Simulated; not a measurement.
The cell is an ordered 8-atom cell of Al4AsN3 on the zincblende lattice (Amm2); cell and atoms were relaxed with r2SCAN. It is orthorhombic, Amm2 (No. 38); conventional cell a = 3.229 Å, b = 6.737 Å, c = 9.527 Å, 12.95 Å³ an atom. N has 4 Al at 1.97–2.01 Å; N has 4 Al at 1.88–2.08 Å; As has 4 Al at 2.28–2.29 Å; Al has 4 N at 2.01–2.08 Å; Al has 3 N at 1.93–1.97 Å and 1 As at 2.28 Å; Al has 2 N at 1.88 Å and 2 As at 2.29 Å.

```cif
data_structure
_symmetry_space_group_name_H-M 'P 1'
_symmetry_Int_Tables_number 1
_cell_length_a 3.2289
_cell_length_b 5.8341
_cell_length_c 5.8341
_cell_angle_alpha 70.538
_cell_angle_beta 90.000
_cell_angle_gamma 90.000
_cell_volume 103.62
loop_
_atom_site_label
_atom_site_type_symbol
_atom_site_fract_x
_atom_site_fract_y
_atom_site_fract_z
_atom_site_occupancy
N1 N 0.00000 0.00081 0.00081 1
N2 N 0.50000 0.00011 0.49784 1
N3 N 0.50000 0.49784 0.00011 1
As1 As 0.00000 0.50831 0.50831 1
Al1 Al 0.50000 0.87551 0.87551 1
Al2 Al 0.00000 0.92311 0.35671 1
Al3 Al 0.00000 0.35671 0.92311 1
Al4 Al 0.50000 0.33759 0.33759 1
```

The questions ask for values computed with a PAW code on this geometry. Note: simulated data, non-magnetic, for a generated structure that need not be the stable one.

Given (8×6×6 mesh): With PBE the bands overlap by 1.30 eV (counted from 1, band 21 peaks at Γ–S (0.80 of the way from Γ) and band 22 bottoms out at T): no gap.

Problem. How does the gap change from PBE to PBE+SOC (8×6×6)?

Solution. PBE+SOC gives no gap: the lowest nominally empty band dips 1.29 eV below the top of the last filled one (its bottom at T, the top at Γ–S (0.80 of the way from Γ)), so the cell is a metal or semimetal at this level.

Problem. Estimate the gap with r2SCAN on 8×6×6.

Solution. r2SCAN gives no gap: the lowest nominally empty band dips 1.14 eV below the top of the last filled one (its bottom at T, the top at Γ–S (0.80 of the way from Γ)), so the cell is a metal or semimetal at this level.

Problem. What do these levels agree on?

Solution. No level opens a gap, but no hybrid is among them, and semilocal functionals can close a real gap.

Only the levels marked +SOC include spin-orbit coupling.

Where an edge lies off the special points, it is a point of the mesh or the k point where a search put PBE's edge or least direct gap, reused for the other functionals, whose own edges may lie a little apart; PBE's own value is read along its path and can be a few hundredths of an eV high.

Time and hardware: 5 timed runs behind this (inputs of 8 atoms) needed 4.3 to 19 s of wall time each (median 12 s), on 4 threads of AMD EPYC 9R45 (Zen 5). For example: PBE band structure, 4.3 s; r2SCAN single point, 7.1 s; r2SCAN relaxation, 12 s; PBE relaxation, 13 s. Launch command: `dft run input.yaml --threads 4 --pin off --max-ram 6451MiB --backend cpu --events-out ev --progress --plain --runs-dir out`. Each time covers all that its run computed. The hosts were shared, and the program was a development build.
